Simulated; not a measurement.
Input

```yaml
crystal:
  lattice:
    - [0.0, 1.9968771207, 1.9968771207]
    - [1.9968771207, 0.0, 1.9968771207]
    - [1.9968771207, 1.9968771207, 0.0]
  atoms:
    - { symbol: Ir, position: [0.0, 0.0, 0.0] }
hamiltonian:
  xc: r2scan
  pseudopotentials:
    kind: paw
    paw:
      Ir: "pseudopotentials/Ir.paw"
basis:
  ecutwfc: 500
  fft_grid_basis: typed
kpoints:
  mp_grid: { grid: [23, 23, 23], shift: [0, 0, 0] }
magnetization:
  spin_polarized: false
scf:
  occupations: { method: fermi_dirac, width: 0.1 }
output:
  stress: true
```

Output

```
Engine: dft, x86_64-unknown-linux-gnu
Pseudopotentials: kind: paw
Pseudopotential: Ir, paw, valence charge 17, recommended cutoff 500 eV (meta_gga) 
Functional definition: r2SCAN
  parameter k0 = 0.174
  parameter k1 = 0.065
  parameter a1 = 4.9479
  exchange = r2scan_x(k0 = k0, k1 = k1, a1 = a1)
  correlation = r2scan_c
Crystal: 1 atoms, lattice volume = 15.925 Å³
Basis set: ecut = 500 eV, 411 PW (Γ), exchange–correlation on 96×96×96 points (64 copies of the dense FFT grid, shifted against one another)
Bands: 13, of which v1, the nominal top of the filled ones, is band 9 counted from 1 (8 counted from 0)
Symmetry: 48 space group operations
Space group: Fm-3m (ITA 225), of the structure as read, at distance tolerance 2.5e-5 Å
k-points: 364 of 12167
Non-local potential: Ir, projectors of the file, l = 0: 3, l = 1: 2, l = 2: 2, l = 3: 1
PAW form: soft (Blöchl's): semilocal exchange-correlation on the pseudo side does not see the compensation charge
PAW frozen core: Ir, regenerated for the run's functional (the file was generated under x = pbe(κ = 0.804, μ = 0.2195149727645171), c = pbe(β = 0.06672455060314922))
PAW one-centre angular grid: Ir, 590 points (default); XC on 160 Gauss nodes
Initial density: superposition of atomic densities (neutral atoms: chi_scale 0, normalization atom), corrected by the library's trained network
Initial wavefunctions: pseudopotential atomic-orbital guess
Functional: x = r2scan, c = r2scan; τ floored in thin density (d = 2e-4 eV/Å³)
SCF iter   1: F=—  HF=-11948.525457 eV  |F-HF|=—  |Δ(HF+E_count)|=         —  Δρ=1.03e-2  dr2=6.33e-3  dr2_τ=2.43e-2  ethr=1.77e-3  ⟨swp⟩=5.0  Hψ=27549  notcnv=0
SCF iter   2: F=—  HF=-11948.545242 eV  |F-HF|=—  |Δ(HF+E_count)|=   1.98e-2  Δρ=6.25e-3  dr2=2.23e-3  dr2_τ=3.34e-4  ethr=3.72e-5  ⟨swp⟩=2.0  Hψ=10873  notcnv=0
SCF iter   3: F=—  HF=-11948.546205 eV  |F-HF|=—  |Δ(HF+E_count)|=   9.63e-4  Δρ=5.67e-4  dr2=3.79e-5  dr2_τ=1.19e-5  ethr=1.31e-5  ⟨swp⟩=2.0  Hψ=6460  notcnv=0
SCF iter   4: F=—  HF=-11948.546210 eV  |F-HF|=—  |Δ(HF+E_count)|=   5.36e-6  Δρ=1.45e-4  dr2=2.04e-6  dr2_τ=8.40e-7  ethr=2.23e-7  ⟨swp⟩=2.1  Hψ=6778  notcnv=0
SCF iter   5: F=—  HF=-11948.546211 eV  |F-HF|=—  |Δ(HF+E_count)|=   1.14e-6  Δρ=4.63e-5  dr2=2.09e-7  dr2_τ=5.22e-8  ethr=1.20e-8  ⟨swp⟩=2.5  Hψ=7834  notcnv=0
SCF iter   6: F=-11948.546212 eV  HF=-11948.546212 eV  |F-HF|=2.00e-8  |Δ(HF+E_count)|=   2.13e-7  Δρ=1.57e-5  dr2=2.66e-8  dr2_τ=1.68e-9  ethr=5.88e-10  ⟨swp⟩=4.0  Hψ=14255  notcnv=0
SCF 1 converged in 6 iterations: F = -11948.546212 eV  dr2 = 2.66e-8
SCF converged after 6 iterations
Free energy (F): -11948.546212 eV
Harris-Foulkes:  -11948.546212 eV  (|F-HF|=2.00e-8)
Internal energy: -11948.512368 eV  (E = F + TS)
E sigma→0 (E₀):  -11948.529290 eV
Entropy (-TS):   -0.033844 eV (-33.844 meV/atom)
Fermi energy:    21.927068 eV
--- Per-component energies (eV) ---
  E_band       = -153.392670
  E_kinetic    = 618.946700
  E_local      = -1201.935668  (includes V_loc(G=0)·N_el)
  E_nonlocal   = 73.769419
  E_hartree    = 452.614496
  E_xc         = -253.563015
  E_vxc        = -330.814786  (∫ρ·V_xc dr)
  E_paw        = -9249.311020  (= ΣΔE_a)
  E_vpaw       = -239.197773  (= ΣTr[D̂ρ^β])
  E_aug_tail   = -0.000018  (compensation charges beyond the density's cutoff)
  E_vtau       = 20.605605  (kinetic-family band-sum trace: ∫τ·v_τ [+ j·A + Jᵃ·Aᵃ] dr)
  E_ewald      = -2388.716369
  E_core_change = -0.316894  (= ΣΔE_core)
  E_smearing   = -0.033844  (= −TS)
  E_closure    = 0.000000  (closes the sum)
  Σ components = -11948.546212   (vs F -11948.546212, Δ=0.00e0)
--- Stress (GPa, compression-positive) ---
      -32.030638       0.000000      -0.000000
        0.000000     -32.030638      -0.000000
        0.000000       0.000000     -32.030638
  P = ⅓ Tr σ = -32.0306 GPa (-320.306 kbar)
```

Time and hardware: the r2SCAN equation of state behind this took 13 s of wall time on one thread (processor not recorded). The program was a development build.
